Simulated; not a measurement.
A trial cell of Gd2NF3, before relaxation:

```cif
data_structure
_symmetry_space_group_name_H-M 'P-4m2'
_symmetry_Int_Tables_number 115
_cell_length_a 4.0700
_cell_length_b 4.0700
_cell_length_c 5.7600
_cell_angle_alpha 90.000
_cell_angle_beta 90.000
_cell_angle_gamma 90.000
_cell_volume 95.41
loop_
_atom_site_label
_atom_site_type_symbol
_atom_site_symmetry_multiplicity
_atom_site_Wyckoff_symbol
_atom_site_fract_x
_atom_site_fract_y
_atom_site_fract_z
_atom_site_occupancy
Gd1 Gd 2 g 0.50000 0.00000 0.77000 1
N1 N 1 a 0.00000 0.00000 0.00000 1
F1 F 1 b 0.50000 0.50000 0.00000 1
F2 F 1 c 0.50000 0.50000 0.50000 1
F3 F 1 d 0.00000 0.00000 0.50000 1
```

The calculation used an electronic-structure code, DFT PBE, scalar-relativistic, plane waves, PAW. Cutoff 420 eV, Gaussian smearing, Γ-centred meshes. Cell and atoms relax first on a coarse mesh, the cell is then made exact in the group found at 0.06 to 0.08 Å, and last on a converged mesh; the steps can't lower the symmetry of their start. Collinear spin, starting moments Gd 7.0 (×2) μB.

A guess keeps its type if space group and coordination stay and the shape of the cell changes little (axis ratios within about 15 %, angles within 6°); the volume may change.

Question: Does it keep its structure type, or change into something else?

Answer: It keeps its type. The symmetry stays P-4m2 (No. 115). The volume per atom shrinks by 7.3 %, from 15.9 to 14.7 Å³. The shortest distance goes from 2.43 Å (Gd–F and Gd–N) to 2.33 Å (Gd–F and Gd–N). The ratio c/a of the conventional cell changes by a factor of 1.02. Counting neighbours within 15 % of an atom's shortest distance, the start has F 4/10, Gd 8, N 4 and the end F 4/10, Gd 8, N 4.

Energies over the elements count from the elements' standard structures at the same level (F₂, N₂ as molecules), with no fitted energy shifts.

Question: At what energy does it end?

Answer: −3.159 eV/atom.

The last run used collinear spin, an 8×8×6 mesh (in the run's order of axes) for its 6-atom cell and Gaussian smearing of 0.02 eV. The 4f shell of Gd is treated without a Hubbard U, which places its levels poorly. Another magnetic order may lie lower. A structure relaxed within its symmetry needn't be a true minimum. Another cell of the same search, in P4_2/mcm, lies 58 meV/atom lower, so this cell isn't the stable form at this level.

In counts of neighbours, a slash parts the counts of unlike sites.

Time and hardware: 3 of the runs behind this (PBE cell relaxation; inputs of 6 to 12 atoms) needed 44 s to 20 min of wall time each, on one thread of Intel Xeon at 2.7 GHz. Launch command: `dft run input.yaml --threads 1 --pin off --max-ram 2560MiB --backend cpu --events-out ev --progress --plain --runs-dir out`. The hosts were shared with other jobs. The program was a development build.
